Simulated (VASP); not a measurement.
# GaN (an interface model) in VASP: single point with r2SCAN+rVV10

Aim: the single point of GaN (an interface model) with r2SCAN+rVV10.

All numbers are computed with VASP 6.6.1; they aren't measurements. Logs are shortened: lines on timing, memory, paths and dates and some standing lists are left out, and cuts for length are marked.

## Step 1: The structure

The cell holds a interface, 16 atoms: a = 3.174 Å, b = 3.174 Å, c = 20.733 Å, α = 90.00°, β = 90.00°, γ = 120.00°.

The cell was built by a generator and needn't be a form met in nature.

## Step 2: Single point, r2SCAN+rVV10

POSCAR

```
GaN
1.0
    3.1740577342      0.0000000288      0.0000000000
   -1.5870288920      2.7488146165      0.0000000000
    0.0000000000      0.0000000000     20.7328595094
Ga N
8 8
Direct
    0.0000000000      0.0000000000      0.0000000000
    0.3333333333      0.6666666667      0.1249999820
    0.6666666667      0.3333333333      0.2499999639
    0.0000000000      0.0000000000      0.3749999940
    0.3333333333      0.6666666667      0.4999999759
    0.6666666667      0.3333333333      0.6249999579
    0.0000000000      0.0000000000      0.7499999399
    0.3333333333      0.6666666667      0.8749999218
    0.0000000000      0.0000000000      0.0937499865
    0.3333333333      0.6666666667      0.2187499684
    0.6666666667      0.3333333333      0.3437499985
    0.0000000000      0.0000000000      0.4687499805
    0.3333333333      0.6666666667      0.5937499624
    0.6666666667      0.3333333333      0.7187499444
    0.0000000000      0.0000000000      0.8437499263
    0.3333333333      0.6666666667      0.9687499564
```

INCAR.step1

```
PREC     = Accurate       # precision mode
ENCUT    = 520            # plane-wave cutoff, eV
ISMEAR   = 0              # smearing method
SIGMA    = 0.03           # smearing width, eV
LREAL    = Auto         
LASPH    = True           # aspherical terms in the spheres
NELM     = 100            # most SCF steps
NBANDS   = 86             # bands
GGA      = PE             # functional
ALGO     = Normal         # electronic algorithm
EDIFF    = 1E-4           # SCF threshold, eV
LWAVE    = True           # write WAVECAR
LCHARG   = False          # write CHGCAR
```

INCAR.step2

```
PREC     = Accurate       # precision mode
ENCUT    = 520            # plane-wave cutoff, eV
EDIFF    = 1E-6           # SCF threshold, eV
ISMEAR   = 0              # smearing method
SIGMA    = 0.03           # smearing width, eV
LREAL    = Auto         
LASPH    = True           # aspherical terms in the spheres
NELM     = 100            # most SCF steps
ALGO     = Normal         # electronic algorithm
ISIF     = 2              # what is computed and relaxed
LWAVE    = False          # write WAVECAR
LCHARG   = False          # write CHGCAR
METAGGA  = R2SCAN         # meta-GGA
LMIXTAU  = True         
LUSE_VDW = True         
IVDW_NL  = 2            
BPARAM   = 11.95        
CPARAM   = 0.0093       
NBANDS   = 86             # bands
ISTART   = 1
```

KPOINTS

```
regular mesh
0
Gamma
  8 8 2
```

Potentials or basis: VASP PAW PBE potentials, release 64 (Ga_d, N).

Run with:

```bash
$ cat potpaw_PBE.64/Ga_d/POTCAR potpaw_PBE.64/N/POTCAR > POTCAR
$ cp INCAR.step1 INCAR
$ mpirun -np 1 vasp_std > vasp.out
$ cp INCAR.step2 INCAR
$ mpirun -np 1 vasp_std > vasp.out
```

OUTCAR:

```text
PREC = Accurate
   ENCUT = 520
   EDIFF = 1E-6
   ISMEAR = 0
   LREAL = Auto
   LASPH = True
   NELM = 100
   ISIF = 2
   METAGGA = R2SCAN
   IVDW_NL = 2
   BPARAM = 11.95
   ISTART = 1

 ion  position               nearest neighbor table
   1  0.000  0.000  0.000-   9 1.94  16 1.94  16 1.94  16 1.94
   2  0.333  0.667  0.125-  10 1.94   9 1.94   9 1.94   9 1.94
   3  0.667  0.333  0.250-  10 1.94  10 1.94  10 1.94  11 1.94
   4  0.000  0.000  0.375-  12 1.94  11 1.94  11 1.94  11 1.94
   5  0.333  0.667  0.500-  13 1.94  12 1.94  12 1.94  12 1.94
   6  0.667  0.333  0.625-  14 1.94  13 1.94  13 1.94  13 1.94
[... 8 lines left out ...]
  15  0.000  0.000  0.844-   7 1.94   8 1.94   8 1.94   8 1.94
  16  0.333  0.667  0.969-   1 1.94   1 1.94   1 1.94   8 1.94

  LATTYP: Found a hexagonal cell.
 ALAT       =     3.1740577342
 C/A-ratio  =     6.5319730281

  Lattice vectors:

 A1 = (   3.1740577342,   0.0000000288,   0.0000000000)
 A2 = (  -1.5870288920,   2.7488146165,   0.0000000000)
 A3 = (   0.0000000000,   0.0000000000,  20.7328595094)

Analysis of symmetry for initial positions (statically):
=====================================================================
 Subroutine PRICEL returns:
 Original cell was already a primitive cell.

 Routine SETGRP: Setting up the symmetry group for a
 hexagonal supercell.

 Subroutine GETGRP returns: Found  6 space group operations
 (whereof  6 operations were pure point group operations)
 out of a pool of 24 trial point group operations.

The static configuration has the point symmetry C_3v.

Analysis of symmetry for dynamics (positions and initial velocities):
=====================================================================
 Subroutine PRICEL returns:
 Original cell was already a primitive cell.

 Routine SETGRP: Setting up the symmetry group for a
 hexagonal supercell.

 Subroutine GETGRP returns: Found  6 space group operations
 (whereof  6 operations were pure point group operations)
 out of a pool of 24 trial point group operations.

The dynamic configuration has the point symmetry C_3v.

 Subroutine INISYM returns: Found  6 space group operations
 (whereof  6 operations are pure point group operations),
 and found     1 'primitive' translations

----------------------------------------------------------------------------------------

                                     Primitive cell

  volume of cell :     180.8921

  direct lattice vectors                    reciprocal lattice vectors
     3.174057734  0.000000029  0.000000000     0.315054129  0.181896590  0.000000000
    -1.587028892  2.748814616  0.000000000    -0.000000003  0.363793174  0.000000000
     0.000000000  0.000000000 20.732859509     0.000000000  0.000000000  0.048232614

  length of vectors
     3.174057734  3.174057734 20.732859509     0.363793174  0.363793174  0.048232614

  position of ions in fractional coordinates (direct lattice)
     0.000000000  0.000000000  0.000000000
     0.333333333  0.666666667  0.124999982
     0.666666667  0.333333333  0.249999964
     0.000000000  0.000000000  0.374999994
     0.333333333  0.666666667  0.499999976
     0.666666667  0.333333333  0.624999958
[... 8 lines left out ...]
     0.000000000  0.000000000  0.843749926
     0.333333333  0.666666667  0.968749956

  ion indices of the primitive-cell ions
   primitive index   ion index
                 1           1
                 2           2
                 3           3
                 4           4
                 5           5
                 6           6
[... 8 lines left out ...]
                15          15
                16          16

----------------------------------------------------------------------------------------

 KPOINTS: regular mesh

Automatic generation of k-mesh.
 Grid dimensions read from file:
 generate k-points for:    8    8    2

 Generating k-lattice:

  Cartesian coordinates                     Fractional coordinates (reciprocal lattice)
     0.039381766  0.022737074  0.000000000     0.125000000  0.000000000  0.000000000
    -0.000000000  0.045474147  0.000000000     0.000000000  0.125000000  0.000000000
     0.000000000  0.000000000  0.024116307     0.000000000  0.000000000  0.500000000

  Length of vectors
     0.045474147  0.045474147  0.024116307

  Shift w.r.t. Gamma in fractional coordinates (k-lattice)
     0.000000000  0.000000000  0.000000000

 Subroutine IBZKPT returns following result:
 ===========================================

 Found     20 irreducible k-points:

 Following reciprocal coordinates:
            Coordinates               Weight
  0.000000  0.000000  0.000000      1.000000
  0.125000  0.000000  0.000000      6.000000
  0.250000  0.000000  0.000000      6.000000
  0.375000  0.000000  0.000000      6.000000
  0.500000  0.000000  0.000000      3.000000
  0.125000  0.125000  0.000000      6.000000
[... 12 lines left out ...]
  0.250000  0.250000  0.500000      6.000000
  0.375000  0.250000  0.500000      6.000000
   k-points           NKPTS =     20   k-points in BZ     NKDIM =     20   number of bands    NBANDS=     86
   number of dos      NEDOS =    301   number of ions     NIONS =     16
   total plane-waves  NPLWV =  92160
   dimension x,y,z NGX =    24 NGY =   24 NGZ =  160
   dimension x,y,z NGXF=    48 NGYF=   48 NGZF=  320
   ions per type =               8   8
   NGX,Y,Z   is equivalent  to a cutoff of  12.57, 12.57, 12.83 a.u.
   NGXF,Y,Z  is equivalent  to a cutoff of  25.14, 25.14, 25.66 a.u.
 SYSTEM =  unknown system
   PREC   = accura    normal or accurate (medium, high low for compatibility)
   ISTART =      1    job   : 0-new  1-cont  2-samecut
   ICHARG =      0    charge: 1-file 2-atom 10-const
   ISPIN  =      1    spin polarized calculation?
   LNONCOLLINEAR =      F non collinear calculations
   LSORBIT =      F    spin-orbit coupling
   LASPH  =      T    aspherical Exc in radial PAW
   ENCUT  =  520.0 eV  38.22 Ry    6.18 a.u.   5.90  5.90 38.55*2*pi/ulx,y,z
   NELM   =    100;   NELMIN=  2; NELMDL=  0     # of ELM steps
   EDIFF  = 0.1E-05   stopping-criterion for ELM
   LREAL  =      T    real-space projection
   EDIFFG = 0.1E-04   stopping-criterion for IOM
   NSW    =      0    number of steps for IOM
[... 5 lines left out ...]
   TEBEG  =    0.0;   TEEND  =   0.0 temperature during run
   PSTRESS=    0.0 pullay stress
   NELECT =     144.0000    total number of electrons
   NUPDOWN=      -1.0000    fix difference up-down
   EMIN   =  10.00;   EMAX   =-10.00  energy-range for DOS
   EFERMI =   0.00;   METHOD = LEGACY
   ISMEAR =     0;   SIGMA  =   0.03  broadening in eV -4-tet -1-fermi 0-gaus
   EFERMI_NEDOS =   21; number of points for ismear=-14 and -15
   IALGO  =     38    algorithm
   IMIX   =      4    mixing-type and parameters
     AMIX     =   0.40;   BMIX     =  1.00
     AMIX_MAG =   1.60;   BMIX_MAG =  1.00
  volume/ion in A,a.u.               =      11.31        76.29
  Fermi-wavevector in a.u.,A,eV,Ry     =   1.517245  2.867178 31.321069  2.302034
  Thomas-Fermi vector in A             =   2.626527
   LORBIT       =      0    0 simple, 1 ext, 2 COOP (PROOUT), +10 PAW based schemes
   METAGGA = R2SCAN    functional components
   LHFCALC =     F    Hartree Fock is set to
   AEXX    =    0.0000 exact exchange contribution
   IVDW_NL    =     2    kernel type
   BPARAM     =11.9500
   IVDW    =     0    specifies the selected vdW correction
   LEPSILON=     F    determine dielectric tensor
   LRPA    =     F    only Hartree local field effects (RPA)
 non-spin polarized calculation
 Gauss-broadening in eV      SIGMA  =   0.03
  energy-cutoff  :      520.00
  volume of cell :      180.89
 maximum number of plane-waves:      4898
 NGX is ok and might be reduce to    24
   NGX = 11   NGY = 11   NGZ = 77

 number of electron     144.0000006 magnetization

 Free energy of the ion-electron system (eV)
  ---------------------------------------------------
  ext. energy  EPLUGINS =         0.00000000
  ---------------------------------------------------
  free energy    TOTEN  =      -171.24429423 eV

  energy without entropy =     -171.24429423  energy(sigma->0) =     -171.24429423

 E-fermi :   5.3527     XC(G=0): -12.7557

 val. band max:        5.1515629290   @ k =   0.0000   0.0000   0.0000
 cond. band min:       7.3416201265   @ k =   0.0000   0.0000   0.0000
 fundamental gap:      2.1900571976
 Fermi energy:         5.3527360582

 k-point     1 :       0.0000    0.0000    0.0000
  band No.  band energies     occupation
      1     -11.7211      2.00000
      2     -11.5456      2.00000
      3     -11.5221      2.00000
      4     -11.1288      2.00000
      5     -11.1280      2.00000
      6     -10.8028      2.00000
[... 76 lines left out ...]
     83      14.5795      0.00000
     84      14.6131      0.00000

 k-point     2 :       0.1250    0.0000    0.0000
  band No.  band energies     occupation
      1     -11.5655      2.00000
      2     -11.4030      2.00000
      3     -11.3794      2.00000
      4     -11.0278      2.00000
      5     -11.0232      2.00000
      6     -10.7419      2.00000
[... 1555 lines left out ...]
     83      13.4592      0.00000
     84      13.4989      0.00000

 k-point    20 :       0.3750    0.2500    0.5000
  band No.  band energies     occupation
      1     -10.6044      2.00000
      2     -10.5669      2.00000
      3     -10.5379      2.00000
      4     -10.5239      2.00000
      5     -10.5103      2.00000
      6     -10.4863      2.00000
[... 76 lines left out ...]
     83      13.2779      0.00000
     84      13.4779      0.00000
 [bands above 84 left out]

------------------------ aborting loop because EDIFF is reached ----------------------------------------

  FORCE on cell =-STRESS in cart. coord.  units (eV):
  Direction    XX          YY          ZZ          XY          YZ          ZX
  --------------------------------------------------------------------------------------
  -------------------------------------------------------------------------------------
  Total        1.0707015      1.0707015      0.9666683      0.0000000      0.0000000     -0.0000000
  in kB        9.4833003      9.4833003      8.5618687      0.0000000      0.0000000     -0.0000000
  external PRESSURE =       9.1761565 kB  Pullay stress =       0.0000000 kB

 VOLUME and BASIS-vectors are now :
 -----------------------------------------------------------------------------
  energy-cutoff  :      520.00
  volume of cell :      180.89
      direct lattice vectors                 reciprocal lattice vectors
     3.174057734  0.000000029  0.000000000     0.315054129  0.181896590  0.000000000
    -1.587028892  2.748814616  0.000000000    -0.000000003  0.363793174  0.000000000
     0.000000000  0.000000000 20.732859509     0.000000000  0.000000000  0.048232614

 POSITION                                       TOTAL-FORCE (eV/Angst)
 -----------------------------------------------------------------------------------
      0.00000      0.00000      0.00000        -0.000000      0.000000     -0.000902
     -0.00000      1.83254      2.59161        -0.000000      0.000000     -0.048942
      1.58703      0.91627      5.18321        -0.000000      0.000000     -0.015251
      0.00000      0.00000      7.77482         0.000000     -0.000000     -0.015601
     -0.00000      1.83254     10.36643        -0.000000      0.000000     -0.015641
      1.58703      0.91627     12.95804         0.000000     -0.000000     -0.015622
[... 8 lines left out ...]
      0.00000      0.00000     17.49335        -0.000000     -0.000000     -0.006678
     -0.00000      1.83254     20.08496        -0.000000     -0.000000     -0.000777
 -----------------------------------------------------------------------------------
    total drift:                               -0.000082      0.000066      0.230126

  FREE ENERGIE OF THE ION-ELECTRON SYSTEM (eV)
  ---------------------------------------------------
  free  energy   TOTEN  =      -171.2442942281 eV

  energy  without entropy=     -171.2442942281  energy(sigma->0) =     -171.24429423
```

It took 17 min on 1 thread of Intel Xeon Platinum 8488C (Sapphire Rapids), shared host; peak memory 0.76 GiB.

What came out:

- Free energy: -171.2443 eV
- Pressure: 0.9 GPa
- Largest force: 0.049 eV/Å
- Band gap on the k mesh: 2.19 eV, direct

Forces on the atoms (eV/Å):
```
Ga   0.000  0.000 -0.001
Ga   0.000  0.000 -0.049
Ga   0.000  0.000 -0.015
Ga   0.000  0.000 -0.016
Ga   0.000  0.000 -0.016
Ga   0.000  0.000 -0.016
Ga   0.000  0.000 -0.016
Ga   0.000  0.000  0.032
N    0.000  0.000  0.023
N    0.000  0.000  0.015
N    0.000  0.000  0.016
N    0.000  0.000  0.016
N    0.000  0.000  0.016
N    0.000  0.000  0.017
N    0.000  0.000 -0.007
N    0.000  0.000 -0.001
```

Stress tensor (GPa, compression positive):
```
0.95 0.00 0.00
0.00 0.95 0.00
0.00 0.00 0.86
```

Levels at points of the mesh, in eV from the valence-band top:
```
           k point  band 68  band 69  band 70  band 71  band 72  band 73  band 74  band 75  band 76  band 77
(0.00, 0.00, 0.00)    -0.17    -0.17    -0.03     0.00     0.00     2.19     3.32     3.41     4.62     4.63
(0.50, 0.00, 0.00)    -1.58    -1.35    -1.33    -1.23    -1.02     3.90     4.26     4.96     5.27     5.37
(0.00, 0.00, 0.50)    -0.35    -0.08    -0.08    -0.02    -0.02     2.56     2.66     4.05     4.11     4.87
(0.50, 0.00, 0.50)    -1.66    -1.65    -1.17    -1.14    -1.08     3.84     4.41     4.86     5.01     5.72
```

Caveat: the PAW data sets were made with another functional, which shifts forces and pressure a little. r2SCAN opens gaps a little over a GGA but as a rule still falls short of measured ones.
